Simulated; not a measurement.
The system is CrN.

```xyz
2
Lattice="2.5087 0.0000 0.0000 0.0000 2.5087 0.0000 0.0000 0.0000 2.5087" Properties=species:S:1:pos:R:3 pbc="T T T"
Cr    1.2543    1.2543    1.2543
N     0.0000    0.0000    0.0000
```

The cell was built by a generator and needn't be a form met in nature.

```yaml
Program: an electronic-structure code
Task: relaxation of cell and atoms
Functional: HSEsol
Potentials_or_basis: built-in PAW
Cutoff: "420 eV (not typed: the program's choice for these potentials)"
k_mesh: 6 × 6 × 6
Occupations: fermi-dirac, width 0.05 eV
Spin: collinear spin, ferromagnetic start
Starting_moments: "[3.0, 0.0] μB"
```

At the start: volume 7.89 Å³/atom.

Where does the relaxation end?

It ends after 8 steps and the volume is 7.46 Å³/atom (-5.5 %); space group Pm-3m (No. 221, to 0.05 Å); moment 1.10 μB per cell.

The path:
```tsv
step	energy change (eV)	largest force (eV/Å)	volume (Å³)
1	0.0000	0.0000	15.79
2	-0.0394	0.0000	15.34
3	-0.0521	0.0000	14.79
4	-0.0531	0.0000	14.93
5	-0.0531	0.0000	14.93
6	-0.0504	0.0000	14.93
7	-0.0505	0.0000	14.93
8	-0.0505	0.0000	14.93
```

Final structure:
```
Cr N
1.0
     2.46222    0.00000    0.00000
     0.00000    2.46222    0.00000
     0.00000    0.00000    2.46222
Cr N
1 1
Cartesian
  1.2311 1.2311 1.2311
  0.0000 0.0000 0.0000
```

Caveat: the k mesh is coarse (spacing up to 0.42 Å⁻¹), so the values aren't converged, least of all with exact exchange; the magnetic or orbital state may not be the lowest; the plane-wave basis is chosen anew once the cell has moved, so the energies of steps on either side of that aren't comparable; the pressure holds a Pulay correction of +0.6 GPa for the finite cutoff; a cell with one magnetic atom can't hold antiferromagnetic order, which such compounds often take; the PAW data sets come from PBE, with cores solved anew for the run's functional, which leaves a small shift of forces and pressure.

Timing: the HSEsol cell relaxation behind this (2 atoms in its input) needed 2.4 min of wall time on one NVIDIA H100 GPU, with 2 threads of AMD EPYC 7R13 (Zen 3). The host was shared, and the program was a development build.
